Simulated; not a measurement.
# Computed properties of In4As3N (ordering on zincblende)

All numbers come from a plane-wave code. Non-magnetic throughout. Whether this structure exists isn't addressed.

Structure: In4As3N as one 8-atom ordering (Cm) on the zincblende lattice, at its r2SCAN minimum. It is monoclinic, Cm (No. 8); a = 13.668 Å, b = 4.119 Å, c = 7.146 Å, β = 100.7° in the conventional setting, 24.71 Å³ an atom. Around N lie 4 In at 2.18–2.34 Å; around As lie 4 In at 2.62–2.73 Å; around As lie 4 In at 2.57–2.66 Å; around As lie 4 In at 2.58–2.62 Å; around In lie 2 N at 2.34 Å and 2 As at 2.62–2.73 Å; around In lie 1 N at 2.21 Å and 3 As at 2.65–2.66 Å; around In lie 1 N at 2.18 Å and 3 As at 2.59–2.62 Å; around In lie 4 As at 2.57–2.62 Å.

```yaml
crystal:
  lattice:
    - [6.83407, -2.05951, -0.03815]
    - [6.83407, 2.05951, -0.03815]
    - [-1.28183, 0.00000, 7.02993]
  atoms:
    - { symbol: N, position: [0.99723, 0.99723, 0.99951] }
    - { symbol: As, position: [0.50100, 0.50100, 0.50180] }
    - { symbol: As, position: [0.74679, 0.74679, 0.23341] }
    - { symbol: As, position: [0.25518, 0.25518, 0.77022] }
    - { symbol: In, position: [0.45031, 0.45031, 0.85406] }
    - { symbol: In, position: [0.94405, 0.94405, 0.27384] }
    - { symbol: In, position: [0.15922, 0.15922, 0.05525] }
    - { symbol: In, position: [0.69622, 0.69622, 0.56190] }
```

Gaps on the r2SCAN cell, each the least over its mesh and the special points:
```
  level  k mesh             gap (eV)      kind            edges  least direct gap (eV)        rough cost
    PBE   6×6×4  none (overlap 0.06)         –                –                      –  100 core-seconds
PBE+SOC   6×6×4  none (overlap 0.08)         –                –                      –   11 core-minutes
 r2SCAN   6×6×4                 0.03    direct      Y₂–Γ (0.67)                   0.03  2.1 core-minutes
  HSE06   4×4×2                 0.09  indirect  Y₂–Γ (0.60) → Γ                   0.20   13 core-minutes
```
All runs use a smearing of 0.02 eV.
Wave cutoffs: 420 eV, 500 eV (r2SCAN).
Points off the special ones are mesh points or PBE's searched band edges, reused at the other levels.
Costs come from shared machines and give only the order; PBE's includes the band path. The runs had 4 threads of Arm Neoverse V2 (shared host).

With HSE06 the valence top lies at Y₂–Γ (0.60 of the way from Y₂) and the conduction bottom at Γ, 0.09 eV higher; the smallest vertical gap, at Γ, is 0.20 eV. PBE+SOC gives no gap: the lowest nominally empty band dips 0.08 eV below the top of the last filled one (its bottom at Y₂, the top at Y₂–Γ (0.60 of the way from Y₂)), so the cell is a metal or semimetal at this level.

The levels disagree on the kind of gap: direct with r2SCAN; indirect with HSE06; no gap with PBE, PBE+SOC.

Only the levels marked +SOC include spin-orbit coupling.

The meshes of the hybrids are coarse, so their gaps aren't converged to the digits shown.
